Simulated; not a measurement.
Space group P-4m2 (No. 115). a = 4.476 Å, b = 4.476 Å, c = 6.386 Å, α = 90.00°, β = 90.00°, γ = 90.00°
```csv
atom,site,symmetry,x,y,z
Mg,1c,-4m2,0.5000,0.5000,0.5000
Zn,1a,-4m2,0.0000,0.0000,0.0000
Te,2g,2mm.,0.5000,0.0000,0.7640
```

Equation of state of this MgZnTe₂ structure (not necessarily the ground state), with shape and atoms relaxed at each volume where symmetry leaves them free. Computed with an electronic-structure code, DFT PBE, scalar-relativistic, plane waves, PAW.

Cutoff 420 eV; k points 6×6×4 on the computed 4-atom cell (Γ-centred); Gaussian smearing, width 0.02 eV; no spin polarisation.

| V (Å³/atom) | E − E(largest V) (meV/atom) | P (GPa) | gap on mesh (eV) |
| --- | --- | --- | --- |
| 28.143 | 36.12 | 6.42 | 1.92 |
| 29.102 | 3.93 | 4.39 | 1.81 |
| 30.062 | -17.07 | 2.68 | 1.70 |
| 31.021 | -28.65 | 1.22 | 1.59 |
| 31.981 | -32.16 | -0.01 | 1.48 |
| 32.940 | -28.84 | -1.07 | 1.37 |
| 33.899 | -19.71 | -1.96 | 1.27 |
| 35.179 | 0.00 | -2.94 | 1.14 |

Problem. Fit a third-order Birch–Murnaghan equation, E = E0 + (9V0B0/16)·[(x − 1)³B0' + (x − 1)²(6 − 4x)] with x = (V0/V)^(2/3), to E(V).

Solution. V0 = 31.97 Å³/atom, B0 = 38 GPa, B0' = 4.4.

Spin-orbit coupling is left out, which matters for the bands of heavy elements.

The cell was found from a structure generator's guess, not taken from experiment.

Time and hardware: one of the runs behind this, the PBE cell relaxation (4 atoms in its input), took 17 s on one thread of AMD EPYC 9R45 (Zen 5), with a peak memory of 0.45 GiB. The command was `dft run input.yaml --threads 1 --pin off --max-ram 2560MiB --backend cpu --events-out ev --progress --plain --runs-dir out`. The host was shared, and the program was a development build.
